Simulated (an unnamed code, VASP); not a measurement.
**BP in VASP and in the unnamed code**

```
B P
1.0
     0.00000    2.01219    2.01219
     2.01219    0.00000    2.01219
     2.01219    2.01219    0.00000
B P
1 1
Direct
  0.00000 0.00000 0.00000
  0.25000 0.25000 0.25000
```

Change from the starting cell: volume scaled by 0.72, PAW files.

Alike in both runs: task single point; functional LDA; k mesh 15 × 15 × 15; occupations fermi-dirac, width 0.08 eV; no spin polarisation.

|  | VASP | unnamed code |
| --- | --- | --- |
| version | VASP 6.6.1 | unnamed code |
| potentials or method | VASP PAW LDA potentials, release 64 (B, P) | PAW with the unnamed code's default frozen-core files, scalar-relativistic |
| plane-wave cutoff (eV) | 520 | 420 |
| valence electrons in the cell | 8 | 8 |

|  | VASP | unnamed code | unnamed code less VASP |
| --- | --- | --- | --- |
| pressure (GPa) | 104.8 | 105.4 | +0.59 |

Caveats: the cell as given lies far from equilibrium; so large a pressure means that the cell lies far from this level's equilibrium, or that cutoff or potentials fall short (VASP). A k mesh can miss the band edges.

Time and hardware:

|  | VASP | unnamed code |
| --- | --- | --- |
| wall time | not given | 0.91 s |
| run on | 1 core | 1 thread |
| processor | Intel Xeon 6975P-C (Granite Rapids) | AMD EPYC 9R45 (Zen 5) |
| launch command | `mpirun -np 1 vasp_std > vasp.out` | `dft run input.yaml --threads 1 --pin off --max-ram 2048MiB --backend cpu --events-out ev --progress --plain --runs-dir out` |

Each run was timed once on a host shared with other jobs, which can slow it. A run may also have computed things that aren't shown. The unnamed code was a development build. These times show the scale of the cost.
